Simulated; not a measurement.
# TaN/MgO/TiC: conductance against the thickness of the layer

Aim: the conductance of TaN/MgO/TiC junctions as the barrier thickens. The lower electrode is TaN rock salt(111), the upper one TiC rock salt(111); the barrier is MgO rock salt(111) (O and O faces). In the first transport cell, after relaxation, the nearest pair of electrode and barrier is Ta–O at 1.94 Å, along the normal, at the lower face and C–O at 1.33 Å, along the normal, at the upper one. All share a net of side 3.125 Å, which strains the lower electrode by +0.0 %, the upper one by +2.1 % and the barrier by +4.0 %, against typed lattice constants near PBE's. The first steps treat the bulk electrodes alone.

Program: an electronic-structure code. Level of theory: PBE DFT, plane waves, PAW files, in the first sound run; inputs show where later runs differ. Results are calculated unless marked as measured.

### 1. The structure

The structure is cubic, space group Fm-3m (No. 225). Conventional cell: a = 4.420 Å, b = 4.420 Å, c = 4.420 Å, α = 90.00°, β = 90.00°, γ = 90.00°. Ta has 6 N at 2.21 Å nearest. Nearest to N lie 6 Ta at 2.21 Å. Farther neighbours and most contacts between anions are not listed.

### 2. The strained electrode, electrode TaN rock salt(111)

The electrode is held to the junction's net and relaxed along the normal; its spacing is used for the ideal lead layers.

The input, input.yaml:

```yaml
crystal:
  lattice:
    - [3.125, 0.0, 0.0]
    - [-1.5625, 2.7063293868, 0.0]
    - [0.0, 0.0, 7.6563709557]
  atoms:
    - { symbol: Ta, position: [0.0, 0.0, 0.0] }
    - { symbol: "N", position: [0.3333333333, 0.6666666667, 0.1666666667] }
    - { symbol: Ta, position: [0.6666666667, 0.3333333333, 0.3333333333] }
    - { symbol: "N", position: [0.0, 0.0, 0.5] }
    - { symbol: Ta, position: [0.3333333333, 0.6666666667, 0.6666666667] }
    - { symbol: "N", position: [0.6666666667, 0.3333333333, 0.8333333333] }
kpoints:
  mp_grid: { grid: [12, 12, 4] }
scf:
  occupations: { method: fermi_dirac, width: 0.1 }
  max_iter: 150
hamiltonian:
  xc: pbe
relax:
  f_tol: 0.01
  max_steps: 40
  cell: { fix: [a, b, angles] }
```

On the command line:

```bash
$ dft run input.yaml --threads 4 --pin off --max-ram 12288MiB --backend cpu --events-out ev --progress --plain --runs-dir out
```

Numbers of over 12 decimals in the logs are rounded to 6 here.

The program printed:

```text
Engine: dft, aarch64-unknown-linux-gnu
Pseudopotentials: kind: paw
Pseudopotential: Ta, paw, valence charge 13, recommended cutoff 420 eV (normal), Ta.paw
Pseudopotential: N, paw, valence charge 5, recommended cutoff 420 eV (normal), N.paw
Functional definition: PBE
  parameter kappa = 0.804
  parameter beta = 0.066725
  exchange = pbe_x(kappa = kappa, mu = beta*pi^2/3)
  correlation = pbe_c(beta = beta)
Crystal: 6 atoms, lattice volume = 64.752 Å³
Basis set: ecut = 420 eV, 1249 PW (Γ), exchange–correlation on 48×48×108 points (8 copies of the dense FFT grid, shifted against one another)
Bands: 33, of which v1, the nominal top of the filled ones, is band 27 counted from 1 (26 counted from 0)
Symmetry: 36 space group operations
Space group: R-3m (ITA 166), of the structure as read, at distance tolerance 4.0e-5 Å
k-points: 69 of 576
Non-local potential: Ta, projectors of the file, l = 0: 3, l = 1: 2, l = 2: 2, l = 3: 1
Non-local potential: N, projectors of the file, l = 0: 2, l = 1: 2, l = 2: 1
PAW form: soft (Blöchl's): semilocal exchange-correlation on the pseudo side does not see the compensation charge
PAW one-centre angular grid: Ta, 590 points (default); XC on 64 Gauss nodes
PAW one-centre angular grid: N, 110 points (default); XC on 64 Gauss nodes
Initial density: superposition of atomic densities (neutral atoms: chi_scale 0, normalization atom), corrected by the library's trained network
Initial wavefunctions: pseudopotential atomic-orbital guess
Functional: x = pbe(κ = 0.804, μ = 0.219515), c = pbe(β = 0.066725)
SCF iter   1: F=—  HF=-30953.796627 eV  |F-HF|=—  |Δ(HF+E_count)|=         —  Δρ=1.76e-3  dr2=9.64e-4  ethr=1.77e-3  ⟨swp⟩=5.5  Hψ=20017  notcnv=0  defer=12
automatic band count: the SCF goes on with 39 bands, as 33 were too few: the levels above may hold too much charge
preconditioner: auto → Kerker (q_TF=auto, 2.647 Å⁻¹)  [metal: Δε(μ)=0.038 eV  Ē_g=10.864 eV  σ=0.100 eV  W_gap=0.09  n_scr=24 (ndim 8)  ℏωp=25.3 eV  f_vac=0.000  D(μ)=2.42/eV (n_scr^D=24)]
SCF iter   2: F=—  HF=-30953.796590 eV  |F-HF|=—  |Δ(HF+E_count)|=   3.73e-5  Δρ=9.58e-4  dr2=2.17e-4  ethr=1.79e-6  ⟨swp⟩=2.1  Hψ=5112  notcnv=0  defer=11
SCF iter   3: F=—  HF=-30953.796950 eV  |F-HF|=—  |Δ(HF+E_count)|=   3.60e-4  Δρ=1.79e-4  dr2=1.54e-5  ethr=4.01e-7  ⟨swp⟩=2.0  Hψ=3438  notcnv=0  defer=11
SCF iter   4: F=—  HF=-30953.796990 eV  |F-HF|=—  |Δ(HF+E_count)|=   4.01e-5  Δρ=5.21e-5  dr2=1.12e-6  ethr=2.85e-8  ⟨swp⟩=2.3  Hψ=3474  notcnv=0  defer=11
iter 5 did not close the SCF: its close was put off for the readings that it lacked (scf_convergence_deferred on its scf_iter line)
SCF iter   5: F=-30953.796990 eV  HF=-30953.796990 eV  |F-HF|=8.75e-9  |Δ(HF+E_count)|=   2.25e-7  Δρ=6.37e-6  dr2=1.29e-8  ethr=2.07e-9  ⟨swp⟩=3.0  Hψ=4741  notcnv=0  defer=11
SCF iter   6: F=-30953.796990 eV  HF=-30953.796990 eV  |F-HF|=1.75e-10  |Δ(HF+E_count)|=   1.07e-8  Δρ=1.04e-6  dr2=2.74e-10  ethr=2.39e-11  ⟨swp⟩=2.0  Hψ=7657  notcnv=0
SCF 1 converged in 6 iterations: F = -30953.796990 eV  dr2 = 2.74e-10
  greatest PAW one-centre occupation: 0.999 electrons in one spin orbital (limit 2), on the Ta atom at site 4 (counted from 0), in its partial waves of l = 0
relax step   1: F+E_penalty+E_count = -30953.79699038 eV  Δ(F+E_penalty+E_count) = +0.000e0 eV  max|allowed force component| = 9.225e-27 eV/Å  Δτ_max = 0.0000 Å  P = -0.510 GPa  Ω = 64.752 Å³  fix = [a, b, alpha, beta, gamma]  reactions: a -0.257, b -0.257 GPa  (6 SCF iters, dr2 threshold 1.00e-7 eV, accepted)
Crystal: 6 atoms, lattice volume = 64.537 Å³
Bands: 39, of which v1, the nominal top of the filled ones, is band 27 counted from 1 (26 counted from 0)
Initial density: handed on by an earlier stage of this run
Initial wavefunctions: those handed on with the density
iter 1 solved again at ethr=5.65e-7 eV; its pass at ethr=3.10e-3 eV (dr2=3.05e-4 eV) is discarded
SCF iter   1: F=—  HF=-30953.798107 eV  |F-HF|=—  |Δ(HF+E_count)|=         —  Δρ=7.00e-4  dr2=3.19e-4  ethr=5.65e-7  ⟨swp⟩=2.5  Hψ=11198  notcnv=0
preconditioner: auto → Kerker (q_TF=auto, 2.648 Å⁻¹)  [metal: Δε(μ)=0.031 eV  Ē_g=10.907 eV  σ=0.100 eV  W_gap=0.08  n_scr=24 (ndim 8)  ℏωp=25.3 eV  f_vac=0.000  D(μ)=2.40/eV (n_scr^D=24)]
SCF iter   2: F=—  HF=-30953.798096 eV  |F-HF|=—  |Δ(HF+E_count)|=   1.11e-5  Δρ=3.39e-4  dr2=8.31e-5  ethr=5.65e-7  ⟨swp⟩=1.6  Hψ=2750  notcnv=0
SCF iter   3: F=—  HF=-30953.798069 eV  |F-HF|=—  |Δ(HF+E_count)|=   2.66e-5  Δρ=6.69e-5  dr2=3.70e-6  ethr=1.54e-7  ⟨swp⟩=2.5  Hψ=3419  notcnv=0
iter 4 did not close the SCF: its close was put off for the readings that it lacked (scf_convergence_deferred on its scf_iter line)
SCF iter   4: F=-30953.798068 eV  HF=-30953.798068 eV  |F-HF|=3.60e-8  |Δ(HF+E_count)|=   1.06e-6  Δρ=1.60e-5  dr2=9.88e-8  ethr=6.84e-9  ⟨swp⟩=2.5  Hψ=3903  notcnv=0
iter 5 did not close the SCF: its close was put off for the readings that it lacked (scf_convergence_deferred on its scf_iter line)
SCF iter   5: F=-30953.798068 eV  HF=-30953.798068 eV  |F-HF|=1.09e-10  |Δ(HF+E_count)|=   4.37e-9  Δρ=1.94e-6  dr2=1.57e-9  ethr=1.83e-10  ⟨swp⟩=2.2  Hψ=3625  notcnv=0
SCF iter   6: F=-30953.798068 eV  HF=-30953.798068 eV  |F-HF|=1.09e-11  |Δ(HF+E_count)|=  2.87e-10  Δρ=2.02e-7  dr2=2.10e-11  ethr=2.91e-12  ⟨swp⟩=1.0  Hψ=6755  notcnv=0
SCF 2 converged in 6 iterations: F = -30953.798068 eV  dr2 = 2.10e-11
relax step   2: F+E_penalty+E_count = -30953.79806828 eV  Δ(F+E_penalty+E_count) = -1.078e-3 eV  max|allowed force component| = 5.693e-27 eV/Å  Δτ_max = 0.0000 Å  P = +0.596 GPa  Ω = 64.537 Å³  energy of the carried Pulay correction = +6.702e-4 eV  fix = [a, b, alpha, beta, gamma]  reactions: a +0.687, b +0.687 GPa  (6 SCF iters, dr2 threshold 6.00e-7 eV, accepted)
Crystal: 6 atoms, lattice volume = 64.600 Å³
iter 1 solved again at ethr=4.87e-8 eV; its pass at ethr=3.10e-3 eV (dr2=2.63e-5 eV) is discarded
SCF iter   1: F=—  HF=-30953.797909 eV  |F-HF|=—  |Δ(HF+E_count)|=         —  Δρ=2.04e-4  dr2=2.73e-5  ethr=4.87e-8  ⟨swp⟩=2.5  Hψ=10861  notcnv=0
preconditioner: auto → Kerker (q_TF=auto, 2.648 Å⁻¹)  [metal: Δε(μ)=0.028 eV  Ē_g=10.895 eV  σ=0.100 eV  W_gap=0.07  n_scr=24 (ndim 8)  ℏωp=25.3 eV  f_vac=0.000  D(μ)=2.40/eV (n_scr^D=24)]
SCF iter   2: F=—  HF=-30953.797956 eV  |F-HF|=—  |Δ(HF+E_count)|=   4.72e-5  Δρ=9.88e-5  dr2=7.07e-6  ethr=4.87e-8  ⟨swp⟩=1.6  Hψ=2765  notcnv=0
iter 3 did not close the SCF: its close was put off for the readings that it lacked (scf_convergence_deferred on its scf_iter line)
SCF iter   3: F=-30953.797954 eV  HF=-30953.797954 eV  |F-HF|=1.68e-7  |Δ(HF+E_count)|=   2.26e-6  Δρ=1.96e-5  dr2=3.18e-7  ethr=1.31e-8  ⟨swp⟩=2.4  Hψ=3395  notcnv=0
iter 4 did not close the SCF: its close was put off for the readings that it lacked (scf_convergence_deferred on its scf_iter line)
SCF iter   4: F=-30953.797954 eV  HF=-30953.797954 eV  |F-HF|=3.02e-9  |Δ(HF+E_count)|=   9.26e-8  Δρ=4.64e-6  dr2=8.37e-9  ethr=5.88e-10  ⟨swp⟩=2.4  Hψ=3870  notcnv=0
iter 5 did not close the SCF: its close was put off for the readings that it lacked (scf_convergence_deferred on its scf_iter line)
SCF iter   5: F=-30953.797954 eV  HF=-30953.797954 eV  |F-HF|=1.82e-11  |Δ(HF+E_count)|=  4.69e-10  Δρ=5.61e-7  dr2=1.32e-10  ethr=1.55e-11  ⟨swp⟩=2.2  Hψ=3649  notcnv=0
SCF iter   6: F=-30953.797954 eV  HF=-30953.797954 eV  |F-HF|=1.09e-11  |Δ(HF+E_count)|=  2.18e-11  Δρ=5.75e-8  dr2=1.53e-12  ethr=1.00e-12  ⟨swp⟩=1.0  Hψ=5662  notcnv=0
SCF 3 converged in 6 iterations: F = -30953.797954 eV  dr2 = 1.53e-12
relax step   3: F+E_penalty+E_count = -30953.79795373 eV  Δ(F+E_penalty+E_count) = +1.146e-4 eV  max|allowed force component| = 1.375e-26 eV/Å  Δτ_max = 0.0000 Å  P = +0.273 GPa  Ω = 64.600 Å³  energy of the carried Pulay correction = +4.756e-4 eV  fix = [a, b, alpha, beta, gamma]  reactions: a +0.412, b +0.412 GPa  (6 SCF iters, dr2 threshold 4.32e-7 eV, accepted)
Initial wavefunctions: pseudopotential atomic-orbital guess (no wavefunctions were taken with the density)
iter 1 solved again at ethr=4.61e-8 eV; its pass at ethr=3.10e-3 eV (dr2=2.49e-5 eV) is discarded
SCF iter   1: F=—  HF=-30953.797525 eV  |F-HF|=—  |Δ(HF+E_count)|=         —  Δρ=1.38e-5  dr2=1.59e-8  ethr=4.61e-8  ⟨swp⟩=3.2  Hψ=17507  notcnv=0
preconditioner: auto → Kerker (q_TF=auto, 2.648 Å⁻¹)  [metal: Δε(μ)=0.027 eV  Ē_g=10.896 eV  σ=0.100 eV  W_gap=0.07  n_scr=24 (ndim 8)  ℏωp=25.3 eV  f_vac=0.000  D(μ)=2.40/eV (n_scr^D=24)]
SCF iter   2: F=—  HF=-30953.797576 eV  |F-HF|=—  |Δ(HF+E_count)|=   5.12e-5  Δρ=7.55e-6  dr2=4.06e-9  ethr=2.94e-11  ⟨swp⟩=2.3  Hψ=4689  notcnv=0
SCF iter   3: F=—  HF=-30953.797576 eV  |F-HF|=—  |Δ(HF+E_count)|=   1.36e-8  Δρ=6.51e-7  dr2=1.05e-10  ethr=7.51e-12  ⟨swp⟩=2.0  Hψ=3730  notcnv=0
iter 4 did not close the SCF: its close was put off for the readings that it lacked (scf_convergence_deferred on its scf_iter line)
SCF iter   4: F=-30953.797576 eV  HF=-30953.797576 eV  |F-HF|=7.28e-12  |Δ(HF+E_count)|=  5.46e-11  Δρ=1.47e-7  dr2=2.88e-12  ethr=1.00e-12  ⟨swp⟩=1.0  Hψ=2691  notcnv=0
iter 5 did not close the SCF: its close was put off for the readings that it lacked (scf_convergence_deferred on its scf_iter line)
SCF iter   5: F=-30953.797576 eV  HF=-30953.797576 eV  |F-HF|=7.28e-12  |Δ(HF+E_count)|=  7.28e-12  Δρ=2.34e-8  dr2=2.27e-13  ethr=1.00e-12  ⟨swp⟩=1.0  Hψ=2691  notcnv=0
iter 6 did not close the SCF: its close was put off for the readings that it lacked (scf_convergence_deferred on its scf_iter line)
SCF iter   6: F=-30953.797576 eV  HF=-30953.797576 eV  |F-HF|=1.09e-11  |Δ(HF+E_count)|=    0.00e0  Δρ=5.90e-9  dr2=2.00e-14  ethr=1.00e-12  ⟨swp⟩=1.0  Hψ=2691  notcnv=0
iter 7 did not close the SCF: its close was put off for the readings that it lacked (scf_convergence_deferred on its scf_iter line)
SCF iter   7: F=-30953.797576 eV  HF=-30953.797576 eV  |F-HF|=3.64e-12  |Δ(HF+E_count)|=  3.64e-12  Δρ=2.52e-9  dr2=2.31e-15  ethr=1.00e-12  ⟨swp⟩=1.0  Hψ=2691  notcnv=0
SCF iter   8: F=-30953.797576 eV  HF=-30953.797576 eV  |F-HF|=2.18e-11  |Δ(HF+E_count)|=  7.28e-12  Δρ=3.58e-10  dr2=7.08e-17  ethr=1.00e-12  ⟨swp⟩=1.0  Hψ=5660  notcnv=0
SCF 4 converged in 8 iterations: F = -30953.797576 eV  dr2 = 7.08e-17
relax step   4: F+E_penalty+E_count = -30953.79757632 eV  Δ(F+E_penalty+E_count) = +3.774e-4 eV  max|allowed force component| = 5.363e-28 eV/Å  Δτ_max = 0.0000 Å  P = +0.262 GPa  Ω = 64.600 Å³  fix = [a, b, alpha, beta, gamma]  reactions: a +0.406, b +0.406 GPa  stress off target by 2.43e-2 GPa on what of the cell is left free  SCF on the basis re-selected at this cell (its energy is not comparable with the rows above)  (8 SCF iters)
basis re-selected at this cell: Δ(F+E_penalty+E_count) = +3.774e-4 eV, ΔP = -0.011 GPa vs the last step (what re-selecting the basis moved, of the pressure what is left beyond the Pulay correction that the steps carried, after the strain that the cell walked since its last selection, with what the two solves' SCF thresholds leave and, on support functions, any second-order correction that the steps lacked; it is no m [...]
SCF converged after 8 iterations
Free energy (F): -30953.797576 eV
Harris-Foulkes:  -30953.797576 eV  (|F-HF|=2.18e-11)
Internal energy: -30953.717320 eV  (E = F + TS)
E sigma→0 (E₀):  -30953.757448 eV
Entropy (-TS):   -0.080257 eV (-13.376 meV/atom)
Fermi energy:    21.404148 eV
--- Per-component energies (eV) ---
  E_band       = -146.753419
  E_kinetic    = 1501.407392
  E_local      = -1775.215389  (includes V_loc(G=0)·N_el)
  E_nonlocal   = 179.489284
  E_hartree    = 596.340433
  E_xc         = -839.914233
  E_vxc        = -847.326766  (∫ρ·V_xc dr)
  E_paw        = -25572.698512  (= ΣΔE_a)
  E_vpaw       = -397.789273  (= ΣTr[D̂ρ^β])
  E_aug_tail   = 0.000466  (compensation charges beyond the density's cutoff)
  E_ewald      = -5043.126762
  E_smearing   = -0.080257  (= −TS)
  E_closure    = -0.000000  (closes the sum)
  Σ components = -30953.797576   (vs F -30953.797576, Δ=0.00e0)
--- Forces (eV/Å), atoms counted from 1 ---
  atom   1  Ta     0.00000000    -0.00000000     0.00000000
  atom   2  N      0.00000000     0.00000000     0.00000000
  atom   3  Ta     0.00000000     0.00000000     0.00000000
  atom   4  N      0.00000000     0.00000000     0.00000000
  atom   5  Ta     0.00000000    -0.00000000     0.00000000
  atom   6  N      0.00000000    -0.00000000     0.00000000
  max |Σ_I F_I| component: 6.23e-28 eV/Å
--- Stress (GPa, compression-positive) ---
        0.405565      -0.000000       0.000000
        0.000000       0.405565      -0.000000
        0.000000      -0.000000      -0.024333
  P = ⅓ Tr σ = 0.2623 GPa (2.623 kbar)
--- Relaxed structure (3 steps of the walk, 3 accepted, 1 SCFs on fresh bases) ---
  F+E_penalty+E_count = -30953.79757632 eV   max|allowed force component| = 5.363e-28 eV/Å   (the final SCF, on the basis selected at the relaxed cell)
  cell:  # Å, volume = 64.5995 Å³
    - [3.125000, 0, 0]
    - [-1.562500, 2.706329, 0]
    - [0, 0, 7.638333]
  atoms:
    - { symbol: Ta, position: [0, 0, 0] }
    - { symbol: N, position: [0.333333, 0.666667, 0.166667] }
    - { symbol: Ta, position: [0.666667, 0.333333, 0.333333] }
    - { symbol: N, position: [0, 0, 0.500000] }
    - { symbol: Ta, position: [0.333333, 0.666667, 0.666667] }
    - { symbol: N, position: [0.666667, 0.333333, 0.833333] }
```

It took 8.2 s on 4 threads of Arm Neoverse V2, shared host; peak memory 0.48 GiB.

Step by step:

```
step  energy less that of the first step (eV)  largest force component (eV/Å)  pressure (GPa)  volume (Å³)
   1                                   0.0000                          0.0000           -0.51        64.75
   2                                  -0.0011                          0.0000            0.60        64.54
   3                                  -0.0010                          0.0000            0.27        64.60
  4*                                  -0.0006                          0.0000            0.26        64.60
```

Relaxation steps marked * repeat the geometry before them on a plane-wave basis chosen anew for their cell, so energy and pressure can jump there.

The run keeps the 36 symmetry operations that it works with, so distortions that break them were not tested.

```
     cell as run  before  after  change
           a (Å)   3.125  3.125  -0.0 %
           b (Å)   3.125  3.125  -0.0 %
           c (Å)   7.656  7.638  -0.2 %
volume (Å³/atom)   10.79  10.77  -0.2 %
```

The relaxed structure:

```xyz
6
Lattice="3.1250 0.0000 0.0000 -1.5625 2.7063 0.0000 0.0000 0.0000 7.6383" Properties=species:S:1:pos:R:3 pbc="T T T"
Ta    0.0000    0.0000    0.0000
N     0.0000    1.8042    1.2731
Ta    1.5625    0.9021    2.5461
N     0.0000    0.0000    3.8192
Ta    0.0000    1.8042    5.0922
N     1.5625    0.9021    6.3653
```

This step gave:

* free energy: -30953.7976 eV
* Fermi energy: 21.40 eV
* pressure: 0.2623 GPa

The cell shrank by 0.2 % in volume.

(Part 1 of 7 ends here.)

[Logs are printed without paths, hosts, clocks, repeated set-up lines and the standing remarks that a program may print on its own settings, such as how far it seeks lower states.]

[Hosts, paths, dates, database ids (printed as entryN), source tags and the programs' standing remarks are cut or masked in the printed files.]
